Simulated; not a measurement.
Energy ranking of Sn₂Bi₃O₃ structures

Theory: DFT PBE, scalar-relativistic, plane waves, PAW. Settings: cutoff 420 eV, Γ-centred meshes spaced at most about 0.3 Å⁻¹, and about 0.25 Å⁻¹ or finer for metals (2π included), Gaussian smearing. No spin polarisation.

The zero of energy is the elements' standard structures at the same level (O₂ as a molecule); no fitted shifts are applied. The references include grey tin.

All energies are static (0 K, no zero-point motion). Larger cells and other orderings weren't all tried, so the list isn't exhaustive. No dispersion correction is applied, so the spacing and binding between layers, chains or molecules are poorly described (I4/mmm at 21.7 Å³/atom, R-3m), and this can change margins and order among such cells. Spin–orbit coupling, which can matter for Bi, is left out. In I4/mmm at 21.7 Å³/atom, R-3m, I4/mmm at 21.4 Å³/atom an odd number of electrons in the primitive cell allows no gap without spin; a larger cell or a magnetic state could open one.

Invented guesses were relaxed alike, and ends that match in structure were merged. ΔE counts from the first row. Coordination counts O atoms around Bi and Sn (those within 1.25 times the shortest such distance or 1.15 times the sum of covalent radii, 1.27 where that leaves under three; a plus sign parts nearer from farther groups; the shortest distance is added where it exceeds 1.18 times the sum of covalent radii; a slash parts the counts of unlike sites). The ends were matched against large subsets of the Crystallography Open Database and the Materials Project, so a missing match doesn't prove that a structure is unreported.

```tsv
#	reached from	type and space group	atoms	Å³/atom	coordination	ΔE (meV/atom)	gap on mesh (eV)	in databases
1	a cell proposed by chemical analogy	I4/mmm (No. 139)	8	21.7	Sn 4, Bi 1/4 from 2.6 Å	0	0.00	no match
2	a cell proposed by chemical analogy	R-3m (No. 166)	8	22.3	Sn 3+3, Bi 3 from 3.8 Å/6+6 from 6.4 Å	94	0.00	no match
3	a cell proposed by chemical analogy	I4/mmm (No. 139)	8	21.4	Sn 1, Bi 4/4 from 2.8 Å	155	0.00	no match
```

The lowest: Space group I4/mmm (No. 139), tetragonal, a = 3.723 Å, c = 25.068 Å. Around Sn lie 4 O at 2.23 Å; around Bi on a site of symmetry 4mm lies 1 O at 2.47 Å; Bi on a site of symmetry 4/mmm is surrounded by 4 O at 2.63 Å; O on a site of symmetry -4m2 is surrounded by 4 Sn at 2.23 Å and 4 O at 2.63 Å; O on a site of symmetry 4/mmm has 2 Bi at 2.47 Å and 4 Bi at 2.63 Å. Its energy over the elements is −0.63 eV/atom. Whether it is stable depends on the other phases of the system, which aren't compared here. An observed structure of this formula, if there is one, may be missing.

```cif
data_structure
_symmetry_space_group_name_H-M 'P 1'
_symmetry_Int_Tables_number 1
_cell_length_a 12.8075
_cell_length_b 12.8075
_cell_length_c 12.8075
_cell_angle_alpha 163.284
_cell_angle_beta 163.284
_cell_angle_gamma 23.726
_cell_volume 173.77
loop_
_atom_site_label
_atom_site_type_symbol
_atom_site_fract_x
_atom_site_fract_y
_atom_site_fract_z
_atom_site_occupancy
Sn1 Sn 0.20127 0.20127 0.00000 1
Sn2 Sn 0.79873 0.79873 0.00000 1
Bi1 Bi 0.40138 0.40138 0.00000 1
Bi2 Bi 0.59862 0.59862 0.00000 1
Bi3 Bi 0.00000 0.00000 0.00000 1
O1 O 0.75000 0.25000 0.50000 1
O2 O 0.25000 0.75000 0.50000 1
O3 O 0.50000 0.50000 0.00000 1
```

The second: Space group R-3m (No. 166), trigonal, a = 3.480 Å, c = 51.104 Å. Sn is surrounded by 3 O at 2.19 Å and 3 O at 2.52 Å; Bi on a site of symmetry 3m is surrounded by 9 Bi at 3.48–3.51 Å and 3 O at 3.81 Å; Bi on a site of symmetry -3m is surrounded by 12 Bi at 3.48–3.51 Å; O on a site of symmetry -3m is surrounded by 6 Sn at 2.52 Å; 1 more site not described. Counting O atoms around Bi and Sn, the first has Sn 4, Bi 1/4 from 2.6 Å and the second has Sn 3+3, Bi 3 from 3.8 Å/6+6 from 6.4 Å. Cells relaxed within their symmetry can be saddle points.

```xyz
8
Lattice="1.7398 1.0045 17.0346 -1.7398 1.0045 17.0346 0.0000 -2.0089 17.0346" Properties=species:S:1:pos:R:3 pbc="T T T"
Sn    0.0000    0.0000   18.5612
Sn    0.0000    0.0000   32.5426
Bi    0.0000    0.0000    5.6427
Bi    0.0000    0.0000   45.4611
Bi    0.0000    0.0000   25.5519
O     0.0000    0.0000    0.0000
O     0.0000    0.0000   14.6247
O     0.0000    0.0000   36.4791
```

Some structure types and database cells were kept out of the candidates from the start, so a known form may be missing.
